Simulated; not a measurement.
Property card for Cd$_{4}$TeSe$_{3}$

These are results of DFT PBE, scalar-relativistic, plane waves, PAW, not measurements.

Settings: cutoff 420 eV, Γ-centred mesh 8×8×4 on the computed 8-atom cell, Gaussian smearing of 0.02 eV; no spin polarisation.

The structure is relaxed at this level of theory with its symmetry kept, and needn't be the ground state of this composition.

```
Cd Te Se
1.0
     4.46397    0.00000    0.00000
     0.00000    4.46397    0.00000
     0.00000    0.00000   12.55936
Cd Te Se
4 1 3
Direct
  0.50000 0.00000 0.86135
  0.00000 0.50000 0.13865
  0.50000 0.00000 0.37997
  0.00000 0.50000 0.62003
  0.00000 0.00000 0.00000
  0.50000 0.50000 0.25958
  0.00000 0.00000 0.50000
  0.50000 0.50000 0.74042
```

- Space group: P-4m2 (No. 115)
- Volume per atom: 31.28 Å³
- Formation energy from the elements' standard states (uncorrected): -0.581 eV/atom
- Kohn–Sham band gap: 0.38 eV
- Orbital (Löwdin) character of the top 1 eV of the valence band: Se 4p 57 %, Te 5p 35 %
- Orbital (Löwdin) character of the lowest 1 eV of the conduction band: Cd 5s 52 %, Se 4p 21 %, Se 4s 11 %, Te 5p 9 %
- Bader charge by site (e): Cd (2 in the cell) 0.62, Cd (2 in the cell) 0.72, Te (1 in the cell) -0.52, Se (2 in the cell) -0.72, Se (1 in the cell) -0.73

Spin-orbit coupling is left out, which matters for the bands of heavy elements.

The cell was found from a structure generator's guess, not taken from experiment. Kohn–Sham gaps at this level usually fall short of measured ones. Löwdin shares on free-atom orbitals overweight diffuse shells in the empty bands.

Wall time of the runs with 8 atoms in the input, where recorded: PBE cell relaxation, 9.7 min; PBE single point, 13 min. They ran on one thread of Intel Xeon at 2.5 GHz (Skylake/Cascade Lake). Launch command: `dft run input.yaml --threads 1 --pin off --max-ram 2560MiB --backend cpu --events-out ev --progress --plain --runs-dir out`. Each time covers all that its run computed. The hosts were shared, so the times are rough. The program was a development build.
